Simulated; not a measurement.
Free-standing sheet of Nb2N (a trial structure of the M2X type), relaxed with PBE+D3(BJ):

```xyz
3
Lattice="3.1152 0.0000 0.0000 -1.5576 2.6978 0.0000 0.0000 0.0000 30.0000" Properties=species:S:1:pos:R:3 pbc="T T F"
Nb    0.0000    1.7985   16.1324
Nb    1.5576    0.8993   13.8676
N     0.0000    0.0000   15.0000
```

Method: DFT PBE+D3(BJ), scalar-relativistic, plane waves, PAW. Settings: cutoff 420 eV, Γ-centred mesh 15×15×1 on the computed 3-atom cell, Gaussian smearing of 0.10 eV; no spin polarisation. The sheet is isolated along c (Coulomb cut-off).

* Band gap on the sampled k points: none (metal)
* Work function: 4.65 eV

**Question.** What does r2SCAN give at the same atoms (15×15×1 mesh, 500 eV)?

**Answer.** Band gap on the sampled k points none (metal); work function 4.70 eV.

**Question.** What does HSE06+D3(BJ) give at the same atoms (9×9×1 mesh, 420 eV)?

**Answer.** Band gap on the sampled k points none (metal); work function 4.79 eV.

Spin polarisation was left out, and a magnetic state may lie lower.

Wall times with 3 atoms in the input: r2SCAN single point, 28 s; PBE+D3(BJ) single point, 55 s; HSE06+D3(BJ) single point, 15 min. They ran on one thread (processor not recorded). The times give a sense of scale, and aren't a controlled comparison. The program was a development build.
